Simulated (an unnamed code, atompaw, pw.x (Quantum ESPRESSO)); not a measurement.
magnesium (Mg): does the PAW (atompaw) potential hold in the solid?

- Element: Mg (Z = 12)
- Generator: atompaw 4.2.0.5
- Type: PAW
- Functional: PBEsol
- Relativity: scalar-relativistic
- Frozen core: [Ne]
- Valence charge: 2
- Reference configuration: 3s1.75 3p0.25
- Partial waves: 3s (bound): rc 3.00 bohr; 3s channel at 2.95 Ry: rc 3.00 bohr; 3p (bound): rc 3.00 bohr; 3p channel at 0.3 Ry: rc 3.00 bohr; 3d channel at 0.45 Ry: rc 3.00 bohr
- Local potential: ultrasoft scheme with l = 3 at 0 Ry, radius 2.00 bohr
- Core correction: smooth core density matched at 1.55 bohr
- Augmentation charge: besselshape compensation charge, radius 2.65 bohr; PAW radius 3.00 bohr; waves and projectors: custom polynom2 7 10 vanderbiltortho

Crystal test: fcc Mg in pw.x 7.5, no spin, 13³ k-points, Fermi–Dirac smearing 0.01 Ry, cutoffs 40/400 Ry. The reference is all-electron LAPW (unnamed code) with the same functional, mesh and smearing; V0 and B0 come from Birch–Murnaghan fits to the pressures at five volumes. Errors are pseudo minus all-electron; Δ is the rms difference of the E(V) curves that follow from these fits, minima aligned, over ±6 % about the mean V0. Mesh and smearing are coarse, so the numbers serve the comparison and aren't converged zero-temperature values; the lattice is a test structure that the element need not adopt.

All-electron: a0 = 4.495 Å (V0 = 22.71 Å³/atom), B0 = 36.4 GPa.

How far does the potential miss the all-electron equation of state?

mean pressure error (GPa): +1.46; a0 (Å): 4.552; a0 error (%): +1.27; B0 error (%): -2.6; Δ (meV/atom): 6.9. This is a poor potential for the solid.

| V (Å³/atom) | P all-electron (GPa) | P pseudo (GPa) |
| --- | --- | --- |
| 21.593 | 2.02 | 3.73 |
| 22.161 | 0.93 | 2.50 |
| 22.729 | -0.03 | 1.41 |
| 23.297 | -0.89 | 0.45 |
| 23.865 | -1.64 | -0.41 |

At the middle volume, how do free energy and pressure move when the wave cutoff is lowered (ecutrho held at 400 Ry)?

```json
{"cutoff (Ry)": "18", "shift of F (meV/atom)": "+1.4", "shift of P (GPa)": "-0.01"}
{"cutoff (Ry)": "24", "shift of F (meV/atom)": "+0.6", "shift of P (GPa)": "-0.01"}
{"cutoff (Ry)": "32", "shift of F (meV/atom)": "+0.1", "shift of P (GPa)": "-0.00"}
```

Input at the middle volume:

```
&control
  calculation='scf', prefix='x', pseudo_dir='./', outdir='./tmp', tstress=.true., disk_io='none'
/
&system
  ibrav=0, nat=1, ntyp=1, ecutwfc=40, ecutrho=400, nbnd=8,
  occupations='smearing', smearing='fd', degauss=0.01
/
&electrons
  conv_thr=1e-09, mixing_beta=0.4, electron_maxstep=70
/
ATOMIC_SPECIES
Mg 1.0 Mg.UPF
CELL_PARAMETERS angstrom
  0.00000000 2.24827852 2.24827852
  2.24827852 0.00000000 2.24827852
  2.24827852 2.24827852 0.00000000
ATOMIC_POSITIONS crystal
Mg 0.0000 0.0000 0.0000
K_POINTS automatic
13 13 13 0 0 0
```

```bash
pw.x < Mg.scf.in > Mg.scf.out
```

Lines of the output:

```
Message from routine setup:
     using ibrav=0 with symmetry is DISCOURAGED, use correct ibrav instead
     lattice parameter (alat)  =       6.0085  a.u.
     unit-cell volume          =     153.3829 (a.u.)^3
     number of electrons       =         2.00
     number of Kohn-Sham states=            8
     kinetic-energy cutoff     =      40.0000  Ry
     charge density cutoff     =     400.0000  Ry
     scf convergence threshold =      1.0E-09
     Exchange-correlation= SLA PW PSX PSC
     number of k points=    84  Fermi-Dirac smearing, width (Ry)=  0.0100
     iteration #  1     ecut=    40.00 Ry     beta= 0.40
     total energy              =     -32.71760606 Ry
     estimated scf accuracy    <       0.00275517 Ry
     iteration #  2     ecut=    40.00 Ry     beta= 0.40
     total energy              =     -32.71729333 Ry
     estimated scf accuracy    <       0.00091565 Ry
     iteration #  3     ecut=    40.00 Ry     beta= 0.40
     total energy              =     -32.71733819 Ry
     estimated scf accuracy    <       0.00000153 Ry
     iteration #  4     ecut=    40.00 Ry     beta= 0.40
     c_bands:  1 eigenvalues not converged
     c_bands:  3 eigenvalues not converged
     c_bands:  1 eigenvalues not converged
     c_bands:  2 eigenvalues not converged
     c_bands:  2 eigenvalues not converged
     c_bands:  1 eigenvalues not converged
     c_bands:  1 eigenvalues not converged
     c_bands:  1 eigenvalues not converged
     [... 21 repeated lines left out ...]
     total energy              =     -32.71734496 Ry
     estimated scf accuracy    <       0.00000051 Ry
     iteration #  5     ecut=    40.00 Ry     beta= 0.40
     [... 5 repeated lines left out ...]
     total energy              =     -32.71734496 Ry
     estimated scf accuracy    <       0.00000017 Ry
     iteration #  6     ecut=    40.00 Ry     beta= 0.40
     total energy              =     -32.71734497 Ry
     estimated scf accuracy    <       0.00000002 Ry
     iteration #  7     ecut=    40.00 Ry     beta= 0.40
     the Fermi energy is     3.6610 ev
!    total energy              =     -32.71734497 Ry
     estimated scf accuracy    <          6.0E-10 Ry
     smearing contrib. (-TS)   =      -0.00199359 Ry
     The total energy is F=E-TS. E is the sum of the following terms:
     one-electron contribution =       1.45414352 Ry
     hartree contribution      =       0.00176789 Ry
     xc contribution           =      -2.45241664 Ry
     ewald contribution        =      -2.15827755 Ry
     one-center paw contrib.   =     -29.56056861 Ry
     convergence has been achieved in   7 iterations
          total   stress  (Ry/bohr**3)                   (kbar)     P=       14.10
     Message from routine punch:
     Nothing written, as per user request (disk_io='none')
```

The run at the middle volume (84 k-points, 7 iterations) took about 7.6 s on one core of a shared host (Intel(R) Xeon(R) Platinum 8488C, 96 threads, 744 GiB, load 51).
